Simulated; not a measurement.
## What a trial cell of NiGe6Pd relaxes into

All numbers below come from DFT PBE, scalar-relativistic, plane waves, PAW. Cutoff 420 eV, Gaussian smearing, Γ-centred meshes. Cell and atoms relax first on a coarse mesh, the cell is then made exact in the group found at 0.06 to 0.08 Å, and last on a converged mesh; the steps can't lower the symmetry of their start. Collinear spin, starting moments Ni 2.0 μB; the moments died out early, so the last step has no spin.

Recipe of this trial structure of NiGe6Pd: random cell by space group and Wyckoff sites (P4/mmm, No. 123). The dimensions are guesses.

```cif
data_structure
_symmetry_space_group_name_H-M 'P 1'
_symmetry_Int_Tables_number 1
_cell_length_a 4.4263
_cell_length_b 4.4263
_cell_length_c 8.0757
_cell_angle_alpha 90.000
_cell_angle_beta 90.000
_cell_angle_gamma 90.000
_cell_volume 158.22
loop_
_atom_site_label
_atom_site_type_symbol
_atom_site_fract_x
_atom_site_fract_y
_atom_site_fract_z
_atom_site_occupancy
Ni1 Ni 0.50000 0.50000 0.00000 1
Ge1 Ge 0.00000 0.50000 0.76487 1
Ge2 Ge 0.50000 0.00000 0.76487 1
Ge3 Ge 0.00000 0.50000 0.23513 1
Ge4 Ge 0.50000 0.00000 0.23513 1
Ge5 Ge 0.00000 0.00000 0.66295 1
Ge6 Ge 0.00000 0.00000 0.33705 1
Pd1 Pd 0.50000 0.50000 0.50000 1
```

Energies over the elements count from the elements' standard structures at the same level, with no fitted energy shifts.

Q: Where does the relaxation end?

A: The symmetry stays P4/mmm (No. 123). The volume per atom shrinks by 6.8 %, from 19.8 to 18.4 Å³. The shortest distance goes from 2.36 Å (Ge–Ge) to 2.48 Å (Ni–Ge). The ratio c/a of the conventional cell changes by a factor of 1.32. Conventional cell: a = 3.946 Å, c = 9.475 Å. Ni is surrounded by 8 Ge at 2.48 Å; around Ge on a site of symmetry 2mm lie 2 Ni at 2.48 Å, 6 Ge at 2.77–2.79 Å and 1 Ge at 3.00 Å; around Ge on a site of symmetry 4mm lie 1 Ge at 2.59 Å, 4 Ge at 2.77 Å and 4 Pd at 3.08 Å; Pd is surrounded by 8 Ge at 3.08 Å and 8 Ge at 3.79 Å.

Space group P4/mmm (No. 123). a = 3.946 Å, b = 3.946 Å, c = 9.475 Å, α = 90.00°, β = 90.00°, γ = 90.00°
```json
{"atom": "Ni", "site": "1c", "symmetry": "4/mmm", "x": "0.5000", "y": "0.5000", "z": "0.0000"}
{"atom": "Ge", "site": "4i", "symmetry": "2mm.", "x": "0.0000", "y": "0.5000", "z": "0.8417"}
{"atom": "Ge", "site": "2g", "symmetry": "4mm", "x": "0.0000", "y": "0.0000", "z": "0.6367"}
{"atom": "Pd", "site": "1d", "symmetry": "4/mmm", "x": "0.5000", "y": "0.5000", "z": "0.5000"}
```

Q: How does it come out in energy, and is it a metal?

A:

| Item | Value |
| --- | --- |
| Energy over the elements | +0.17 eV/atom |
| Gap on the 8×8×4 mesh of the 8-atom cell | 0 eV (a metal) |

It can't be a ground state, since the elements alone are lower.

The last run used Gaussian smearing of 0.10 eV. Trial moments died out on the coarse mesh, so the last step has no spin; another magnetic start might hold. Symmetry constrained the relaxation, so the result can be a saddle point. Another cell of the same search, in P-6m2, lies 245 meV/atom lower, so this cell isn't the stable form at this level.

Time and hardware: 3 of the runs behind this (PBE cell relaxation; inputs of 8 atoms) needed 2.8 to 5.2 min of wall time each, on one thread of Intel Xeon at 2.7 GHz. Launch command: `dft run input.yaml --threads 1 --pin off --max-ram 2560MiB --backend cpu --events-out ev --progress --plain --runs-dir out`. The hosts were shared, so the times are rough. The program was a development build.
